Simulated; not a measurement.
**7 guesses for GaP4 and where they end**

Theory: DFT PBE, scalar-relativistic, plane waves, PAW. Settings: cutoff 420 eV, Γ-centred meshes spaced at most about 0.3 Å⁻¹, and about 0.25 Å⁻¹ or finer for metals (2π included), Gaussian smearing. No spin polarisation in the final relaxations.

Each guess was relaxed in cell and atoms at zero pressure, within the symmetry of its start. All energies are static (0 K, no zero-point motion). Coordination counts P atoms around Ga (those within 1.25 times the shortest such distance or 1.15 times the sum of covalent radii, 1.27 where that leaves under three; the shortest distance is added where it exceeds 1.18 times the sum of covalent radii).

| guess | made from | start group | V start (Å³/atom) | end group | V end (Å³/atom) | coordination at the end | gap on mesh (eV) | E over the lowest end (meV/atom) |
| --- | --- | --- | --- | --- | --- | --- | --- | --- |
| 1 | random cell | Cmmm | 21.0 | Cmmm | 17.7 | Ga 4 from 2.7 Å | 0 | 0 |
| 2 | SnI4 type | P-43m | 24.2 | P-43m | 26.6 | Ga 4 from 3.1 Å | 0 | 195 |
| 3 | random cell | P6/mmm | 24.1 | P6/mmm | 17.3 | Ga 6 | 0 | 195 |
| 4 | random cell | P4/mmm | 20.1 | P4/mmm | 16.5 | Ga 8 from 3.1 Å | 0 | 40 |
| 5 | Hg4Pt type | Im-3m | 18.8 | Im-3m | 18.6 | Ga 8 | 0 | 487 |
| 6 | random cell | Pn-3m | 20.0 | ? | ? | ? | ? | ? |
| 7 | Ni4Mo type | I4/m | 19.2 | I4/m | 17.8 | Ga 4 | 0 | 219 |

Guess 6 as it starts:

```
CELL_PARAMETERS angstrom
5.85268 0.00000 0.00000
0.00000 5.85268 0.00000
0.00000 0.00000 5.85268
ATOMIC_POSITIONS crystal
Ga 0.00000 0.00000 0.00000
Ga 0.50000 0.50000 0.50000
P 0.33924 0.33924 0.33924
P 0.66076 0.66076 0.33924
P 0.66076 0.33924 0.66076
P 0.33924 0.66076 0.66076
P 0.83924 0.83924 0.16076
P 0.16076 0.16076 0.16076
P 0.83924 0.16076 0.83924
P 0.16076 0.83924 0.83924
```

Problem. Fill in the missing row: what does this guess relax into, and where does it rank?

Solution. It ends in space group Pn-3m (No. 224), with a = 9.016 Å, 73.3 Å³/atom and no gap. It lies 0.73 eV/atom over the lowest end, above guess 5 and so the highest of the set. Counting P atoms around Ga, this end has Ga 4 from 2.9 Å and the lowest (guess 1) has Ga 4 from 2.7 Å. This end holds P–P pairs (shortest 1.94 Å); the lowest (guess 1) holds P–P nets (shortest 2.32 Å).

Space group Pn-3m:1 (No. 224). a = 9.016 Å, b = 9.016 Å, c = 9.016 Å, α = 90.00°, β = 90.00°, γ = 90.00°
| atom | site | symmetry | x | y | z |
| --- | --- | --- | --- | --- | --- |
| Ga | 2a | -43m | 0.0000 | 0.0000 | 0.0000 |
| P | 8e | .3m | 0.3120 | 0.3120 | 0.3120 |

The zero of energy is the elements' standard structures at the same level; no fitted shifts are applied. The references include black phosphorus.

Problem. Is the lowest end bound against the elements?

Solution. No: its formation energy is +0.20 eV/atom. It can't be a ground state, since the elements alone are lower.

The k mesh leaves some 4 meV/atom of noise in the energy of each metallic cell. No dispersion correction is applied, so the spacing and binding between layers, chains or molecules are poorly described (I4/m), and this can change margins and order among such cells. In Cmmm, P4/mmm, P-43m, P6/mmm, I4/m and others an odd number of electrons in the primitive cell allows no gap without spin; a larger cell or a magnetic state could open one. A magnetic state wasn't ruled out in cells without spin, among them Cmmm, P4/mmm, P-43m, P6/mmm, I4/m and others. The reference form of P is held partly by dispersion forces, which this level lacks. Cells relaxed within their symmetry can be saddle points. A lower structure may well exist outside this small set. Some types were kept out of the candidates beforehand, so the set may lack a known form.

Guess 6 opens into a sparse framework instead of condensing. Its P–P distance of 1.94 Å is close to that of the triply bonded P2 molecule, while the Ga–P contacts from 2.9 Å are much too long for normal bonds. The high energy fits phosphorus chemistry: 3p orbitals overlap poorly in π fashion, so several single bonds per atom usually beat one multiple bond. The P–P nets of guess 1 satisfy that preference better, though its Ga–P contacts are also stretched. Because P can move only along the cube diagonal in guess 6, the pairs can't easily rebond into a net. The missing gap probably reflects nearly neutral P2 units that leave gallium's 4p shell partly filled.

Density alone doesn't set the ranking, since guess 4 is denser than guess 1 yet higher in energy. Nor are the elements the hardest test for GaP4: zinc-blende GaP is a stable compound, so decomposition into GaP and phosphorus should be more favourable still.

Time and hardware: 7 of the runs behind this (PBE cell relaxation; inputs of 5 to 10 atoms) needed 27 to 86 s of wall time each (median 56 s), on one thread of Arm Neoverse V1. Launch command: `dft run input.yaml --threads 1 --pin off --max-ram 2560MiB --backend cpu --events-out ev --progress --plain --runs-dir out`. The hosts were shared with other jobs. The program was a development build.
